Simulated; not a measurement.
Two states of EuN

```xyz
8
Lattice="3.4593 0.0000 0.0000 1.7060 -2.9755 0.0000 0.0000 0.0000 26.8362" Properties=species:S:1:pos:R:3 pbc="T T T"
Eu    1.4537   -0.7397    9.9547
Eu    3.0706   -1.6332   12.6983
Eu    4.8889   -2.6598   15.5273
Eu    1.3560   -0.6854   18.3362
N     2.9711   -1.7738    8.5000
N     4.7984   -2.7388   11.3840
N     1.3817   -0.6643   14.1436
N     3.1656   -1.7072   16.9491
```

Method: LDA, dipole correction along c; PAW, plane waves to 420 eV, 6×6×1 (shifted by 0, 0.5, 0 steps) mesh, fermi-dirac occupations (width 0.1 eV), atoms fixed.

State A: Eu1 up, Eu2 up, Eu3 up, Eu4 down, N5 down, N6 down (collinear spin). State B: Eu1 up, Eu2 up, Eu3 up, Eu4 up, N5 down, N6 down, N7 down (collinear spin).

**Question.** Which state is lower, and how do they differ?

**Answer.** State B is lower by 14.0 meV an atom at zero smearing; in free energy at this smearing B lies -12.8 meV an atom from A.

```json
{"state": "A", "free energy (meV/atom)": "12.8", "largest moment in a small sphere (μB)": "6.41", "net moment (μB/cell)": "9.94", "gap on mesh (eV)": "metal", "pressure (GPa)": "0.5", "largest force (eV/Å)": "3.02"}
{"state": "B", "free energy (meV/atom)": "0.0", "largest moment in a small sphere (μB)": "6.45", "net moment (μB/cell)": "23.86", "gap on mesh (eV)": "metal", "pressure (GPa)": "0.5", "largest force (eV/Å)": "3.02"}
```

Origin: a slab in vacuum, so it need not be a known compound. Caveats: the exchange-correlation potential is rough where the density is thin; semilocal functionals often miss the gap of such magnets; the k mesh is coarse if the cell is a metal; atoms or cell far from equilibrium; stress is the mean over slab and vacuum; f shells without a U or exact exchange are poorly placed.

Of two timed runs behind this (inputs of 8 atoms), the shorter took 3.1 min of wall time and the longer 3.4 min, on one thread of Intel Xeon Gold 6455B (Sapphire Rapids). Launch command: `dft run input.yaml --threads 1 --pin off --max-ram 2560MiB --backend cpu --events-out ev --progress --plain --runs-dir out`. The hosts were shared, so the times are rough. The program was a development build.
